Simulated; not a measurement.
All numbers below come from DFT PBE+D3(BJ), scalar-relativistic, plane waves, PAW. The final run on the 5-atom cell used 420 eV, a Γ-centred 12×12×4 mesh, 0.10 eV smearing and no spin polarisation.

Formation energies are uncorrected and refer to the elements' standard structures at the same level.

**Question.** Find a candidate tetragonal metal made of Be, S and Te, with a formation energy near −0.57 eV/atom and about 21 Å³ per atom, in a cell of 5 atoms. Its symmetry should be P-4m2 (No. 115).

**Answer.** Be2TeS2, space group P-4m2 (No. 115). Be on its first site is surrounded by 4 S at 2.08 Å and 4 Be at 2.33 Å; Be on its second site has 4 S at 2.08 Å and 4 Be at 2.33 Å; Te is surrounded by 4 Te at 3.29 Å; around S lie 4 Be at 2.08 Å.

```yaml
crystal:
  lattice:
    - [3.29305, 0.00000, 0.00000]
    - [0.00000, 3.29305, 0.00000]
    - [0.00000, 0.00000, 9.85892]
  atoms:
    - { symbol: Be, position: [0.00000, 0.00000, 0.00000] }
    - { symbol: Be, position: [0.50000, 0.50000, 0.00000] }
    - { symbol: Te, position: [0.50000, 0.50000, 0.50000] }
    - { symbol: S, position: [0.50000, 0.00000, 0.87118] }
    - { symbol: S, position: [0.00000, 0.50000, 0.12882] }
```

The volume per atom is 21.4 Å³. The density is 3.3 g/cm³. The formation energy is −0.57 eV/atom and the gap on the 12×12×4 mesh of the 5-atom cell is 0 eV (a metal).

The structure comes from a generated guess, relaxed at this level; another structure or a mixture of phases may lie lower. Other answers may fit too; this one was computed.

These runs have no spin–orbit coupling, which can matter for Te. A structure relaxed within its symmetry needn't be a true minimum.

Wall-clock times with 5 atoms in the input, where recorded: PBE+D3(BJ) single point, 4 s; PBE+D3(BJ) cell relaxation (2 runs), 21 to 69 s each. They ran on one thread of Arm Neoverse V2. Launch command: `dft run input.yaml --threads 1 --pin off --max-ram 2048MiB --backend cpu --events-out ev --progress --plain --runs-dir out`. The times give a sense of scale, and aren't a controlled comparison. The hosts were shared, so the times are rough. The program was a development build.
